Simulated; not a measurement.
**Notes on a calculation: CsCl-type EuTe**

Method: PBEsol, scalar-relativistic; collinear spin; PAW, 420 eV, Γ-centred 8×8×8 mesh, 0.05 eV Gaussian smearing. The datasets are the program's generated set soft_2.

This is a trial structure; measured cells of the compound in the Crystallography Open Database are in space group Fm-3m (rock salt).

The start:

```
Eu Te
1.0
     3.97626    0.00000    0.00000
     0.00000    3.97626    0.00000
     0.00000    0.00000    3.97626
Eu Te
1 1
Direct
  0.00000 0.00000 0.00000
  0.50000 0.50000 0.50000
```

Starting moments (μB, in the order of the atoms): 7.0, 0.0.

The first steps of the search for zero pressure:

```tsv
run	level	k-mesh	kind	V (Å³/atom)	P (GPa)	gap on the mesh (eV)	largest moment (μB)
1	PBEsol	8×8×8	fixed cell	31.43	-2.3	metal	6.90
2	PBEsol	8×8×8	fixed cell	30.96	-1.8	metal	6.89
```

Problem. At which volume does PBEsol reach zero pressure?

Solution. 29.58 Å³/atom, about 5.9 % under the start.

The steps that followed:

```tsv
run	level	k-mesh	kind	V (Å³/atom)	P (GPa)	E − E(final) (meV/atom)	gap on the mesh (eV)	largest moment (μB)
3	PBEsol	8×8×8	fixed cell	29.58	0.1	0.0	metal	6.87
```

Cell and atoms are those of this level's equilibrium.

The final structure (symmetry read at 0.01 Å). It takes space group Pm-3m (No. 221, cubic). The conventional cell has a = 3.896 Å, b = 3.896 Å, c = 3.896 Å, α = 90.00°, β = 90.00°, γ = 90.00°. Around Eu (site symmetry m-3m) lie 8 Te at 3.37 Å. Te (site symmetry m-3m) is surrounded by 8 Eu at 3.37 Å. (Shells end 15 % past the nearest neighbour.)

| atom | site | symmetry | x | y | z |
| --- | --- | --- | --- | --- | --- |
| Eu | 1a | m-3m | 0.0000 | 0.0000 | 0.0000 |
| Te | 1b | m-3m | 0.5000 | 0.5000 | 0.5000 |

At the final geometry the gap, band path included, is zero (metallic) and the site spin moments are Eu 6.87; Te -0.08 μB. The equation of state gives B0 = 44 GPa and B0′ = 4.1. Against the elements' standard states, run alike and uncorrected, the formation energy is -1.49 eV/atom. The runs in the table took roughly 0.6 core-minutes.

**Reading the result.**

Formal charges Eu²⁺, Te²⁻ leave Eu²⁺ with an open 4f⁷ shell. Exchange should fill one spin channel of a half-filled shell and leave an insulator, so a metal points to the functional or the structure. The run still finds no gap: within 0.1 eV of the Fermi level the projected states are 63 % Eu 4f, 21 % Eu 5d, 13 % Te 5p.

Hund's first rule gives Eu²⁺ with 7 f electrons 7 unpaired spins, a spin moment of 7 μB; the run has 6.87 μB on Eu (atomic spheres) and 6.89 f electrons on orthogonalised orbitals. The moment is close to the ion's, so in this run the shell is localised and nearly fully polarised.

Semilocal functionals without a Hubbard U often give a metal, as here, for f-electron compounds that are insulators. No spin–orbit coupling, a notable omission for heavy elements. The run wasn't fully tested for a lower electronic state. Site moments are of spin, integrated over atomic spheres. Only parallel moments were tried, so the real magnetic order may be another.
